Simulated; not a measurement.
What DFT gives for BaSiAsH

```xyz
4
Lattice="4.3931 0.0000 0.0000 -2.1966 3.8045 0.0000 0.0000 0.0000 5.1052" Properties=species:S:1:pos:R:3 pbc="T T T"
Ba    0.0000    0.0000    0.0000
Si    2.1968    1.2681    2.8125
H     2.1968    1.2681    4.4604
As   -0.0002    2.5365    2.2586
```

The numbers come from plane-wave PAW DFT: r2SCAN, no spin polarisation, 500 eV, 7×7×5 Γ-centred k points, gaussian occupations (width 0.0121 eV). Nothing was relaxed.

**Formation energy.** -0.38 eV an atom against the elements' usual phases (free molecules for gases, crystals otherwise, with no correction for O₂ or N₂), so it is bound against them; other compounds may still compete. Relaxing would lower it.
**Charges.** Bader charges in e: Ba +1.29, Si +0.38, As -0.93, H -0.74. In the mean Ba gives up most and As takes most.
**Electronic structure.** It is a metal, with about 1.4 states/eV a cell as the mean within 0.25 eV of the Fermi level.
**Forces.** The largest is on As4: 1.76 eV/Å, components (0.00, 0.00, 1.76). It makes 78° with the line to a nearest neighbour, Si2 at 2.60 Å.
**Stress.** The pressure is 0.9 GPa (compression positive), so with the atoms held at these fractions the cell would first expand; the forces are large, so a full relaxation may end otherwise. The principal stresses -5.6, 4.1, 4.1 GPa differ, so its shape would change too.

Origin: a known structure type with other elements, at an estimated volume, so it need not be a known compound. Caveats: atoms or cell far from equilibrium.

Time and hardware: the run behind this (4 atoms in its input) took 56 s on one thread (processor not recorded). The program was a development build.
